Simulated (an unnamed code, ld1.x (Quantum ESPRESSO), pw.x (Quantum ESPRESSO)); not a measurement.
**Equation-of-state test of one RRKJ potential (rhodium)**

* Element: Rh
* Generator: ld1.x (Quantum ESPRESSO) 7.5
* Type: norm-conserving RRKJ (Kleinman–Bylander form)
* Functional: PBEsol
* Relativity: scalar-relativistic
* Frozen core: [Kr]
* Valence charge: 9
* Reference configuration: 4d8 5s1 5p0
* Partial waves: 5s (bound): rc 2.40 bohr; 4d (bound): rc 1.30 bohr; 5p (bound, empty): rc 2.60 bohr
* Local potential: the p channel
* Core correction: a·sin(br)/r model core inside 0.85 bohr
* rho0: 0.001

Crystal test: diamond Rh in pw.x 7.5, no spin, 9³ k-points, Fermi–Dirac smearing 0.01 Ry, cutoffs 135/540 Ry. The reference is all-electron LAPW (unnamed code) with the same functional, mesh and smearing; V0 and B0 come from Birch–Murnaghan fits to the pressures at five volumes. Errors are pseudo minus all-electron; Δ is the rms difference of the E(V) curves that follow from these fits, minima aligned, over ±6 % about the mean V0. Mesh and smearing are coarse, so the numbers serve the comparison and aren't converged zero-temperature values; the lattice is a test structure that the element need not adopt.

```csv
V (Å³/atom),P all-electron (GPa),P pseudo (GPa)
19.129,8.34,37.26
19.633,3.75,29.76
20.136,-0.19,23.28
20.639,-3.57,17.65
21.143,-6.47,12.77
```

All-electron: a0 = 5.439 Å (V0 = 20.11 Å³/atom), B0 = 146.8 GPa.

Pseudopotential: mean pressure error (GPa): +23.77. The pressure does not cross zero within the volumes sampled, so no fit is given. The largest radius (2.60 bohr) exceeds half the bond length (2.23 bohr), so the spheres overlap, which is one possible source of error among others. This is a poor potential for the solid. Atomic configuration tests: 1 of 7 tests not solved or not reliable.

Q: At the middle volume, how do free energy and pressure move when the wave cutoff is lowered (ecutrho kept at four times it)?

A:

| cutoff (Ry) | shift of F (meV/atom) | shift of P (GPa) |
| --- | --- | --- |
| 61 | +128.3 | -0.07 |
| 81 | +77.3 | -1.98 |
| 108 | +3.2 | -0.24 |

The run at the middle volume (35 k-points, 9 iterations) took about 72 s on one core of a shared host (Neoverse-V1, 32 threads, 247 GiB, load 19).
